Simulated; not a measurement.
The calculation used an electronic-structure code, DFT PBE, scalar-relativistic, plane waves, PAW, and for the lanthanide a 4f-in-core norm-conserving potential. All cells share a 770 eV cutoff and Γ-centred k meshes spaced at most about 0.3 Å⁻¹ (about 0.25 or finer for metals, 2π included). No spin polarisation.

Each guess is relaxed in cell and atoms at zero pressure, on a coarse mesh first where it starts far from rest and then on a converged one. The steps can't lower the symmetry of the start, but it can rise. Energies are static (0 K, no zero-point motion).

Two unrelaxed guesses for Er3Se:

A.

```
CELL_PARAMETERS angstrom
6.13057 0.00000 0.00000
0.00000 6.13057 0.00000
0.00000 0.00000 6.13057
ATOMIC_POSITIONS crystal
Er 0.25000 0.00000 0.50000
Er 0.50000 0.75000 0.00000
Er 0.75000 0.00000 0.50000
Er 0.50000 0.25000 0.00000
Er 0.00000 0.50000 0.75000
Er 0.00000 0.50000 0.25000
Se 0.00000 0.00000 0.00000
Se 0.50000 0.50000 0.50000
```

B.

```
CELL_PARAMETERS angstrom
5.09694 0.00000 0.00000
-2.54847 4.41408 0.00000
0.00000 0.00000 4.77507
ATOMIC_POSITIONS crystal
Er 0.50000 0.00000 0.00000
Er 0.00000 0.50000 0.00000
Er 0.50000 0.50000 0.00000
Se 0.00000 0.00000 0.50000
```

Question: Where do they end, and which end is lower?

Answer: A ends lower, by 0.43 eV/atom. A: Pm-3n at 28.8 Å³/atom → Pm-3n at 26.4 Å³/atom; B: P6/mmm at 26.9 Å³/atom → P6/mmm at 27.1 Å³/atom. Counting Er atoms around Se (those within 1.25 times the shortest such distance or 1.15 times the sum of covalent radii, 1.27 where that leaves under three), the end of A and the end of B both have Se 12. End of A. Conventional cell: a = 5.956 Å. Around Er lie 2 Er at 2.98 Å, 4 Se at 3.33 Å and 8 Er at 3.65 Å; around Se lie 12 Er at 3.33 Å. End of B. Conventional cell: a = 6.075 Å, c = 3.396 Å. Around Er lie 4 Er at 3.04 Å, 2 Er at 3.40 Å and 4 Se at 3.48 Å; Se is surrounded by 2 Se at 3.40 Å and 12 Er at 3.48 Å.

Ends held by symmetry can be saddle points. Neither end is the lowest form computed: that has space group P4/mmm (No. 123) and lies 0.30 eV/atom below the better end. In P6/mmm an odd number of valence electrons (the lanthanide is held trivalent, its 4f shell in the core) allows no gap without spin; another valence of the lanthanide, a larger cell or a magnetic state could open one. Some types were kept out of the candidates beforehand, so the set may lack a known form.

The lanthanide is trivalent by construction, without f bands, f moments or other valences.
